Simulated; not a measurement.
**Could CaBeZnN2 exist in this structure?**

Plane-wave DFT with scalar-relativistic PAW potentials. The crystal relaxes under PBEsol to P3m1 with a = 3.311 Å, c = 5.677 Å, 10.78 Å³/atom. No spin polarisation. The structure is a made-up candidate, not known to be the stable one.

```cif
data_structure
_symmetry_space_group_name_H-M 'P3m1'
_symmetry_Int_Tables_number 156
_cell_length_a 3.3105
_cell_length_b 3.3105
_cell_length_c 5.6769
_cell_angle_alpha 90.000
_cell_angle_beta 90.000
_cell_angle_gamma 120.000
_cell_volume 53.88
loop_
_atom_site_label
_atom_site_type_symbol
_atom_site_symmetry_multiplicity
_atom_site_Wyckoff_symbol
_atom_site_fract_x
_atom_site_fract_y
_atom_site_fract_z
_atom_site_occupancy
Ca1 Ca 1 a 0.00000 0.00000 0.50727 1
Be1 Be 1 b 0.33333 0.66667 0.87932 1
Zn1 Zn 1 c 0.66667 0.33333 0.12881 1
N1 N 1 c 0.66667 0.33333 0.77116 1
N2 N 1 b 0.33333 0.66667 0.21343 1
```

**Question.** Test it against the elements, against displacements at the zone centre and against strain.

**Answer.**
- Energy over the elements: -0.670 eV/atom (PBEsol, standard states in the same functional, gases uncorrected)
- Optical modes at Γ: all 12 real, 152 to 641 cm⁻¹ (PBEsol, without the LO-TO term)
- Least eigenvalue of the elastic tensor: -45 GPa (PBEsol)

It fails: a homogeneous strain lowers the energy. As a saddle point it would distort to lower symmetry at 0 K, though thermal motion sometimes holds such a structure on average at high temperature.

Time and hardware: 7 timed runs behind this needed 0.71 s to 23 min of wall time each (median 5.5 s), on 1 to 4 threads (processor not recorded). Of these: PBEsol cell relaxation (5 atoms), 50 s on 2 threads; PBEsol elastic-constant run (5 atoms), 11 min on 2 threads; PBEsol phonon run, 23 min on 2 threads. The times give a sense of scale, and aren't a controlled comparison. The program was a development build.
